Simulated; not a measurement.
Method: DFT PBE, scalar-relativistic, plane waves, PAW. Settings: cutoff 420 eV, Γ-centred meshes spaced at most about 0.3 Å⁻¹, and about 0.25 Å⁻¹ or finer for metals (2π included), Gaussian smearing. No spin polarisation.

Each guess is relaxed in cell and atoms at zero pressure, on a coarse mesh first where it starts far from rest and then on a converged one. The steps can't lower the symmetry of the start, but it can rise. Energies are static (0 K, no zero-point motion).

Two unrelaxed guesses for Zr₂SeS₂:

A.

```cif
data_structure
_symmetry_space_group_name_H-M 'P-6m2'
_symmetry_Int_Tables_number 187
_cell_length_a 4.0830
_cell_length_b 4.0830
_cell_length_c 7.5703
_cell_angle_alpha 90.000
_cell_angle_beta 90.000
_cell_angle_gamma 120.000
_cell_volume 109.29
loop_
_atom_site_label
_atom_site_type_symbol
_atom_site_symmetry_multiplicity
_atom_site_Wyckoff_symbol
_atom_site_fract_x
_atom_site_fract_y
_atom_site_fract_z
_atom_site_occupancy
Zr1 Zr 2 i 0.66667 0.33333 0.26333 1
Se1 Se 1 a 0.00000 0.00000 0.00000 1
S1 S 2 g 0.00000 0.00000 0.21060 1
```

B.

```cif
data_structure
_symmetry_space_group_name_H-M 'P-6m2'
_symmetry_Int_Tables_number 187
_cell_length_a 4.2096
_cell_length_b 4.2096
_cell_length_c 8.2318
_cell_angle_alpha 90.000
_cell_angle_beta 90.000
_cell_angle_gamma 120.000
_cell_volume 126.33
loop_
_atom_site_label
_atom_site_type_symbol
_atom_site_symmetry_multiplicity
_atom_site_Wyckoff_symbol
_atom_site_fract_x
_atom_site_fract_y
_atom_site_fract_z
_atom_site_occupancy
Zr1 Zr 2 g 0.00000 0.00000 0.70553 1
Se1 Se 1 e 0.66667 0.33333 0.00000 1
S1 S 1 f 0.66667 0.33333 0.50000 1
S2 S 1 c 0.33333 0.66667 0.00000 1
```

**Question.** Where do they end, and which end is lower?

**Answer.** A ends lower, by 0.89 eV/atom. A: P-6m2 at 21.9 Å³/atom → P-6m2 at 23.3 Å³/atom; B: P-6m2 at 25.3 Å³/atom → P-6m2 at 20.7 Å³/atom. Counting S or Se atoms around Zr (for each partner element, those within 1.25 times its shortest distance or 1.15 times the sum of covalent radii, where it is the nearest in units of that sum or under 1.3), the end of A has Zr 6 and the end of B has Zr 9. End of A. Conventional cell: a = 3.593 Å, c = 10.437 Å. Zr is surrounded by 3 S at 2.53 Å and 3 Se at 2.83 Å; Se is surrounded by 6 Zr at 2.83 Å, 2 S at 3.37 Å and 6 Se at 3.59 Å; S has 3 Zr at 2.53 Å and 1 Se at 3.37 Å. End of B. Conventional cell: a = 4.344 Å, c = 6.320 Å. Around Zr lie 1 Zr at 2.84 Å, 3 Se at 2.88 Å, 6 S at 2.88–3.05 Å and 1 Zr at 3.48 Å; Se is surrounded by 3 S at 2.51 Å, 6 Zr at 2.88 Å and 2 S at 3.16 Å; S on its first site has 6 Zr at 3.05 Å and 2 Se at 3.16 Å; 1 more site not described.

Cells without such a test can be saddle points. Shaken at random and relaxed again, the end of A came back. Weakly bound directions are ill-defined at this level, which has no dispersion term (P-6m2 at 23.3 Å³/atom), and this can change margins and order among such cells.
